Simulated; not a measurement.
Runs of the program on MoSe2. It takes space group Fm-3m (No. 225, cubic). The conventional cell has a = 6.303 Å, b = 6.303 Å, c = 6.303 Å, α = 90.00°, β = 90.00°, γ = 90.00°. Mo (site symmetry m-3m) has 8 Se at 2.73 Å as nearest neighbours. Se (site symmetry -43m) has 4 Mo at 2.73 Å as nearest neighbours. Measurements of this composition are mostly on another form, of space group No. 194.

```tsv
share of exact exchange	gap on the mesh (eV)	pressure (GPa)
0.15	none	-7.8
0.05	none	-6.2
0.1	none	-7.0
0.2	none	(a)
```

Alike in all rows: task single point; level HSE06 form with a typed share of exact exchange; potentials or basis built-in PAW; no spin polarisation; cell as given; k mesh 4 × 4 × 4; cutoff (eV) 420; smearing fermi-dirac 0.05 eV; the mesh is coarse, so values aren't converged.

Question: Fill in the values left out.

Answer: (a) -8.6.

Caveats: all runs use coarse meshes; the PAW data sets come from PBE, with cores solved anew for the run's functional, which leaves a small shift of forces and pressure; the thresholds are loose for stress.

A k mesh can miss the band edges, and the runs leave out spin-orbit coupling on Mo, Se.

A gap of «none» marks a metal or a gap under the smearing width.

Time and hardware: 4 timed runs behind this (inputs of 3 atoms) took 25 to 29 s of wall time each, on one thread of Intel Xeon at 2.3 GHz. Launch command: `dft run input.yaml --threads 1 --pin off --max-ram 3584MiB --backend cpu --events-out ev --progress --plain --runs-dir out`. The hosts were shared, so the times are rough. The program was a development build.
